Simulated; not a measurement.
A crystal relaxed with r2SCAN+rVV10 in a PAW code has space group I4/mmm (No. 139) and a = 3.825 Å, c = 11.947 Å.

| atom | site | x | y | z |
| --- | --- | --- | --- | --- |
| Bi | 4e | 0.0000 | 0.0000 | 0.3567 |
| Xx | 2a | 0.0000 | 0.0000 | 0.0000 |
| O | 4d | 0.5000 | 0.0000 | 0.2500 |

With r2SCAN the valence top lies at S and the conduction bottom at Γ, 1.20 eV higher; the smallest vertical gap, at Γ, is 1.99 eV. The HSE06 gap is indirect, 1.54 eV (S to Γ), below the direct gap of 2.36 eV at Γ. With PBE0 the valence top lies at S and the conduction bottom at Γ, 2.17 eV higher; the smallest vertical gap, at Γ, is 3.02 eV. Meshes: r2SCAN 10×10×10, HSE06 6×6×6, PBE0 6×6×6. r2SCAN's ε∞ is 10.4 along x and y, 8.5 along z.

Task: Which element is Xx?
A. S
B. Te
C. Se

Result: A. Xx is S: Bi2SO2 on the sites of the oxychalcogenide structure (relaxed group I4/mmm). Around Bi lie 4 O at 2.30 Å and 4 S at 3.20 Å; around S lie 8 Bi at 3.20 Å; around O lie 4 Bi at 2.30 Å.

(Calculated; spin-unpolarised; the phase may be known or hypothetical.)

Spin-orbit coupling is left out; in compounds of Pb, Bi, Tl or Hg it can lower a gap by up to about 1 eV, split its edges or invert the bands.

For a response run the program warns that the ground state's bands aren't all converged, so ε∞ carries an extra error.

Cost: 7 timed runs behind this (inputs of 5 atoms) needed 6.7 s to 3.3 min of wall time each (median 59 s), on 2 threads of AMD EPYC 7R13 (Zen 3), plus one NVIDIA H100 GPU for 3 of the runs. For example: PBE band structure, 6.7 s on 2 threads; HSE06 single point, 80 s on one NVIDIA H100 GPU, with 2 threads. This isn't a like-for-like benchmark. The hosts were shared, so the times are rough. The program was a development build.
